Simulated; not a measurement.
Theory: DFT PBE, scalar-relativistic, plane waves, PAW. All cells share a 420 eV cutoff and Γ-centred k meshes spaced at most about 0.3 Å⁻¹ (2π included). No spin polarisation.

All energies are static (0 K, no zero-point motion).

Compare these two cells of Mg3ZnS4, each relaxed at this level.

A.

Space group P-4m2 (No. 115). a = 3.981 Å, b = 3.981 Å, c = 11.290 Å, α = 90.00°, β = 90.00°, γ = 90.00°
```
atom  site  symmetry       x       y       z
  Mg    1a      -4m2  0.0000  0.0000  0.0000
  Mg    2f      2mm.  0.5000  0.5000  0.2563
  Zn    1d      -4m2  0.0000  0.0000  0.5000
   S    2g      2mm.  0.5000  0.0000  0.6161
   S    2g      2mm.  0.0000  0.5000  0.8718
```

B.

Space group P-43m (No. 215). a = 5.635 Å, b = 5.635 Å, c = 5.635 Å, α = 90.00°, β = 90.00°, γ = 90.00°
```tsv
atom	site	symmetry	x	y	z
Mg	3c	-42.m	0.5000	0.0000	0.5000
Zn	1a	-43m	0.0000	0.0000	0.0000
S	4e	.3m	0.2441	0.7559	0.7559
```

Question: Which placement of the atoms is lower in energy, and by how much?

Answer: They are level within the accuracy (2 meV/atom apart, with A the lower in these runs). The two share one framework of sites and differ in which element sits where. A has Mg and Zn ordered on zinc blende sites, space group P-4m2 (No. 115), 22.4 Å³/atom and a gap of 2.88 eV on its mesh; B has Mg and Zn ordered on zinc blende sites, space group P-43m (No. 215), 22.4 Å³/atom and a gap of 2.88 eV. Counting S atoms around Mg and Zn (those within 1.25 times the shortest such distance or 1.15 times the sum of covalent radii, 1.27 where that leaves under three), A and B both have Mg 4, Zn 4. In A, around Mg on a site of symmetry -4m2 lie 4 S at 2.46 Å; around Zn lie 4 S at 2.38 Å; S on its first site has 2 Zn at 2.38 Å and 2 Mg at 2.46 Å; 2 more sites not described. In B, Mg has 4 S at 2.46 Å; Zn is surrounded by 4 S at 2.38 Å; around S lie 1 Zn at 2.38 Å and 3 Mg at 2.46 Å. Both come from invented guesses. Shaken at random and relaxed again, A came back. Shaken at random and relaxed again, B came back. Checks on A: phonons real on a 2×2×1 q mesh, imaginary between its points (to 16i cm⁻¹, which can come from the interpolation). Checks on B: no imaginary mode at Γ (other wave vectors untested).

Kohn–Sham gaps at this level usually fall short of measured ones.
